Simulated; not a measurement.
All numbers below come from DFT PBE, scalar-relativistic, plane waves, PAW. Cutoff 420 eV, Γ-centred meshes of about 0.25 Å⁻¹ or finer for metals and 0.3 Å⁻¹ for insulators (2π included), Gaussian smearing. No spin polarisation.

These are static total energies at zero pressure.

Compare these two cells of Mo₂W, each relaxed at this level.

A. Space group P-3m1 (No. 164), trigonal, a = 4.479 Å, c = 2.746 Å. Around Mo lie 5 Mo at 2.74–2.75 Å, 3 W at 2.74 Å, 3 W at 3.17 Å and 3 Mo at 3.17 Å; W has 6 Mo at 2.74 Å, 2 W at 2.75 Å and 6 Mo at 3.17 Å.

B. Space group P4/nmm (No. 129), tetragonal, a = 3.170 Å, c = 9.492 Å. Around Mo on its first site lie 4 Mo at 2.74 Å, 4 W at 2.74 Å, 5 Mo at 3.15–3.17 Å and 1 W at 3.18 Å; Mo on its second site has 8 Mo at 2.74 Å, 5 Mo at 3.15–3.17 Å and 1 W at 3.16 Å; W is surrounded by 4 Mo at 2.74 Å, 4 W at 2.75 Å, 2 Mo at 3.16–3.18 Å and 4 W at 3.17 Å.

Problem. Which is lower in energy, and by how much?

Solution. They are level within the accuracy (under 1 meV/atom apart). A has Mo and W ordered on bcc sites, space group P-3m1 (No. 164), 15.9 Å³/atom and no gap on its mesh; B has Mo and W ordered on bcc sites, space group P4/nmm (No. 129), 15.9 Å³/atom and no gap. Both come from trial cells of a structure search.

The k mesh leaves some 4 meV/atom of noise in the energy of each metallic cell. Spin–orbit coupling, which can matter for W, is left out. Trial moments fell under 0.15 μB along the way in P-3m1 and P4/nmm; another start might hold them. Cells relaxed within their symmetry can be saddle points.

Wall times with 3 to 6 atoms in the input, where recorded: PBE single point (2 runs), 17 to 30 s each; PBE cell relaxation (2 runs), 2.7 to 2.8 min each. They ran on one thread of Intel Xeon at 2.5 GHz (Skylake/Cascade Lake). Launch command: `dft run input.yaml --threads 1 --pin off --max-ram 2560MiB --backend cpu --events-out ev --progress --plain --runs-dir out`. This isn't a like-for-like benchmark. The hosts were shared, and the program was a development build.
